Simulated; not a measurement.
All numbers below come from an electronic-structure code, DFT PBE, scalar-relativistic, plane waves, PAW. Settings: cutoff 420 eV, Γ-centred meshes spaced at most about 0.3 Å⁻¹, and about 0.25 Å⁻¹ or finer for metals (2π included), Gaussian smearing. No spin polarisation.

Each guess is relaxed in cell and atoms at zero pressure, on a coarse mesh first where it starts far from rest and then on a converged one. The steps can't lower the symmetry of the start, but it can rise. Energies are static (0 K, no zero-point motion).

Two unrelaxed guesses for Hf3GeW:

A.

```cif
data_structure
_symmetry_space_group_name_H-M 'Pm-3m'
_symmetry_Int_Tables_number 221
_cell_length_a 4.6494
_cell_length_b 4.6494
_cell_length_c 4.6494
_cell_angle_alpha 90.000
_cell_angle_beta 90.000
_cell_angle_gamma 90.000
_cell_volume 100.50
loop_
_atom_site_label
_atom_site_type_symbol
_atom_site_symmetry_multiplicity
_atom_site_Wyckoff_symbol
_atom_site_fract_x
_atom_site_fract_y
_atom_site_fract_z
_atom_site_occupancy
Hf1 Hf 3 c 0.50000 0.50000 0.00000 1
Ge1 Ge 1 a 0.00000 0.00000 0.00000 1
W1 W 1 b 0.50000 0.50000 0.50000 1
```

B.

```cif
data_structure
_symmetry_space_group_name_H-M 'P-6m2'
_symmetry_Int_Tables_number 187
_cell_length_a 4.3692
_cell_length_b 4.3692
_cell_length_c 5.2439
_cell_angle_alpha 90.000
_cell_angle_beta 90.000
_cell_angle_gamma 120.000
_cell_volume 86.69
loop_
_atom_site_label
_atom_site_type_symbol
_atom_site_symmetry_multiplicity
_atom_site_Wyckoff_symbol
_atom_site_fract_x
_atom_site_fract_y
_atom_site_fract_z
_atom_site_occupancy
Hf1 Hf 2 i 0.66667 0.33333 0.24892 1
Hf2 Hf 1 a 0.00000 0.00000 0.00000 1
Ge1 Ge 1 b 0.00000 0.00000 0.50000 1
W1 W 1 c 0.33333 0.66667 0.00000 1
```

Task: Do they relax into the same structure? If not, which is lower?

Result: No. B ends lower, by 0.63 eV/atom. A: Pm-3m at 20.1 Å³/atom → Pm-3m (antiperovskite type) at 25.8 Å³/atom; B: P-6m2 at 17.3 Å³/atom → P-6m2 at 22.2 Å³/atom. Counting Hf or W atoms around Ge (for each partner element, those within 1.25 times its shortest distance or 1.15 times the sum of covalent radii, where it is the nearest in units of that sum or under 1.3; the shortest distance is added where it is long for a bond), the end of A has Ge 12 from 3.6 Å and the end of B has Ge 8. End of A. Conventional cell: a = 5.052 Å. Hf has 2 W at 2.53 Å, 4 Ge at 3.57 Å and 8 Hf at 3.57 Å; Ge has 12 Hf at 3.57 Å; around W lie 6 Hf at 2.53 Å. End of B. Conventional cell: a = 4.404 Å, c = 6.614 Å. Hf on a site of symmetry 3m has 3 Ge at 2.98 Å, 3 W at 3.09 Å, 4 Hf at 3.09–3.11 Å and 1 Hf at 3.51 Å; Ge has 6 Hf at 2.98 Å and 2 Hf at 3.31 Å; W is surrounded by 3 Hf at 2.54 Å and 6 Hf at 3.09 Å; 1 more site not described.

Ends held by symmetry can be saddle points. Even the lowest of the cells shown lies +0.36 eV/atom against the elements. Spin–orbit coupling, which can matter for Hf and W, is left out. Some types were kept out of the candidates beforehand, so the set may lack a known form.
